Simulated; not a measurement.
**Kick test of a cell of TaAl3N4**

It was reached by relaxing an invented guess, and it needn't be the stable form of this composition.

Computed with DFT PBE, scalar-relativistic, plane waves, PAW. Settings: cutoff 420 eV, Γ-centred mesh 8×8×8 on the computed 8-atom cell, Gaussian smearing of 0.10 eV; no spin polarisation.

The cell below (8 atoms, space group P-43m (No. 215)) is relaxed within its symmetry.

```xyz
8
Lattice="4.5238 0.0000 0.0000 0.0000 4.5238 0.0000 0.0000 0.0000 4.5238" Properties=species:S:1:pos:R:3 pbc="T T T"
Ta    0.0000    0.0000    0.0000
Al    0.0000    2.2619    2.2619
Al    2.2619    0.0000    2.2619
Al    2.2619    2.2619    0.0000
N     1.1660    1.1660    3.3578
N     1.1660    3.3578    1.1660
N     3.3578    1.1660    1.1660
N     3.3578    3.3578    3.3578
```

For the test it was strained at random (σ = 1.5 % a component), the atoms were moved at random (σ = 0.10 Å), and all was relaxed again on a coarse 6×6×6 mesh (in the run’s order of axes) with 0.20 eV smearing, with no symmetry imposed.

Spin–orbit coupling, which can matter for Ta, is left out. The cell is a metal run without spin; a magnetic state may lie lower.

**Question.** Does it come back?

**Answer.** It returns, within 1 meV/atom of the unmoved cell on that mesh and with the same symmetry when read at 0.1 Å (R3m at 0.01 Å, so small strains and shifts remain). So it is stable against the distortions that fit this cell and that this random move excites. Modes that don't fit the cell aren't tested. Another cell of TaAl3N4 relaxed alike, in P-3m1, lies 104 meV/atom lower, so this cell isn't the stable form at this level.

Wall times with 8 atoms in the input, where recorded: PBE single point, 8.8 s; PBE cell relaxation (3 runs), 60 s to 7.5 min each. They ran on one thread of Intel Xeon at 2.5 GHz (Skylake/Cascade Lake). Launch command: `dft run input.yaml --threads 1 --pin off --max-ram 2560MiB --backend cpu --events-out ev --progress --plain --runs-dir out`. The times give a sense of scale, and aren't a controlled comparison. The hosts were shared with other jobs. The program was a development build.
